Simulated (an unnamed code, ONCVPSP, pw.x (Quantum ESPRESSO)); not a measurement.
**Hf: does the ONCV potential hold in the solid?**

```json
{
  "Element": "Hf",
  "Generator": "ONCVPSP 4.0.1.1 (patched build)",
  "Type": "optimised norm-conserving Vanderbilt (ONCV)",
  "Functional": "PBE",
  "Relativity": "scalar-relativistic",
  "Frozen core": "[Kr] 4d10 4f14",
  "Valence charge": "12",
  "Reference configuration": "5s2 5p6 5d2 6s0.5 (charge +1.5)",
  "Partial waves": "5s+6s: rc 1.60 bohr, ncon 4, nbas 7, qcut 7 1/bohr, 2 projectors; 5p: rc 1.85 bohr, ncon 3, nbas 6, qcut 8.5 1/bohr, 3 projectors, debl 2.9 Ha; 5d: rc 2.35 bohr, ncon 5, nbas 9, qcut 5.2 1/bohr, 3 projectors, debl 1.6 Ha",
  "Local potential": "polynomial inside 1.45 bohr (lpopt 5, dvloc0 6 Ha)",
  "Core correction": "Teter function, fcfact 5.25, rcfact 1.35"
}
```

Atomic tests: cutoffs needed: 20 Ha and 25 Ha (the cutoffs (Ha) at which the residual kinetic energy of the hardest occupied pseudo-wave falls to 1 and 0.1 mHa per electron); ghost test: no bound ghost flagged; no localised positive-energy state flagged; largest excitation error: -356 meV (all-electron minus pseudo) for 5s1 5p6 5d2 6s2, out of 4 test configurations.

Crystal test: bcc Hf in pw.x 7.5, no spin, 13³ k-points, Fermi–Dirac smearing 0.01 Ry, cutoffs 60/240 Ry. The reference is all-electron LAPW (unnamed code) with the same functional, mesh and smearing; V0 and B0 come from Birch–Murnaghan fits to the pressures at five volumes. Errors are pseudo minus all-electron; Δ is the rms difference of the E(V) curves that follow from these fits, minima aligned, over ±6 % about the mean V0. Mesh and smearing are coarse, so the numbers serve the comparison and aren't converged zero-temperature values; the lattice is a test structure that the element need not adopt.

| V (Å³/atom) | P all-electron (GPa) | P pseudo (GPa) |
| --- | --- | --- |
| 21.255 | 5.72 | 1.47 |
| 21.815 | 2.83 | -1.09 |
| 22.374 | 0.21 | -3.40 |
| 22.933 | -2.14 | -5.48 |
| 23.493 | -4.26 | -7.36 |

All-electron: a0 = 3.553 Å (V0 = 22.42 Å³/atom), B0 = 98.4 GPa.

Pseudopotential: mean pressure error (GPa): -3.64; a0 (Å): 3.507; a0 error (%): -1.28; B0 error (%): -0.5; Δ (meV/atom): 18.4. This is a poor potential for the solid.

Question: At the middle volume, how do free energy and pressure move when the wave cutoff is lowered (ecutrho kept at four times it)?

Answer:

```tsv
cutoff (Ry)	shift of F (meV/atom)	shift of P (GPa)
27	+3031.3	-61.92
36	+581.0	-20.83
48	+33.1	-1.93
```

Input at the middle volume:

```
&control
  calculation='scf', prefix='x', pseudo_dir='./', outdir='./tmp', tstress=.true., disk_io='none'
/
&system
  ibrav=0, nat=1, ntyp=1, ecutwfc=60, ecutrho=240, nbnd=14,
  occupations='smearing', smearing='fd', degauss=0.01
/
&electrons
  conv_thr=1e-09, mixing_beta=0.4, electron_maxstep=70
/
ATOMIC_SPECIES
Hf 1.0 Hf.UPF
CELL_PARAMETERS angstrom
  -1.77512067 1.77512067 1.77512067
  1.77512067 -1.77512067 1.77512067
  1.77512067 1.77512067 -1.77512067
ATOMIC_POSITIONS crystal
Hf 0.0000 0.0000 0.0000
K_POINTS automatic
13 13 13 0 0 0
```

```bash
pw.x < Hf.scf.in > Hf.scf.out
```

Lines of the output:

```
Message from routine setup:
     using ibrav=0 with symmetry is DISCOURAGED, use correct ibrav instead
     lattice parameter (alat)  =       5.8102  a.u.
     unit-cell volume          =     150.9872 (a.u.)^3
     number of electrons       =        12.00
     number of Kohn-Sham states=           14
     kinetic-energy cutoff     =      60.0000  Ry
     charge density cutoff     =     240.0000  Ry
     scf convergence threshold =      1.0E-09
     Exchange-correlation= PBE
     number of k points=    84  Fermi-Dirac smearing, width (Ry)=  0.0100
     iteration #  1     ecut=    60.00 Ry     beta= 0.40
     total energy              =    -111.98396479 Ry
     estimated scf accuracy    <       1.34616307 Ry
     iteration #  2     ecut=    60.00 Ry     beta= 0.40
     total energy              =    -111.92291602 Ry
     estimated scf accuracy    <       0.21665380 Ry
     iteration #  3     ecut=    60.00 Ry     beta= 0.40
     total energy              =    -111.96872536 Ry
     estimated scf accuracy    <       0.00210681 Ry
     iteration #  4     ecut=    60.00 Ry     beta= 0.40
     total energy              =    -111.96896041 Ry
     estimated scf accuracy    <       0.00061182 Ry
     iteration #  5     ecut=    60.00 Ry     beta= 0.40
     total energy              =    -111.96906455 Ry
     estimated scf accuracy    <       0.00001643 Ry
     iteration #  6     ecut=    60.00 Ry     beta= 0.40
     total energy              =    -111.96906267 Ry
     estimated scf accuracy    <       0.00000441 Ry
     iteration #  7     ecut=    60.00 Ry     beta= 0.40
     total energy              =    -111.96906343 Ry
     estimated scf accuracy    <          2.5E-09 Ry
     iteration #  8     ecut=    60.00 Ry     beta= 0.40
     total energy              =    -111.96906343 Ry
     estimated scf accuracy    <       0.00000001 Ry
     iteration #  9     ecut=    60.00 Ry     beta= 0.40
     the Fermi energy is    14.2484 ev
!    total energy              =    -111.96906343 Ry
     estimated scf accuracy    <          2.9E-10 Ry
     smearing contrib. (-TS)   =      -0.00882666 Ry
     The total energy is F=E-TS. E is the sum of the following terms:
     one-electron contribution =     -20.28374171 Ry
     hartree contribution      =      14.05931369 Ry
     xc contribution           =     -27.62418532 Ry
     ewald contribution        =     -78.11162342 Ry
     convergence has been achieved in   9 iterations
          total   stress  (Ry/bohr**3)                   (kbar)     P=      -33.95
     Message from routine punch:
     Nothing written, as per user request (disk_io='none')
```

The run at the middle volume (84 k-points, 9 iterations) took about 12 s on one core of a shared host (Intel(R) Xeon(R) 6975P-C, 192 threads, 756 GiB, load 97).
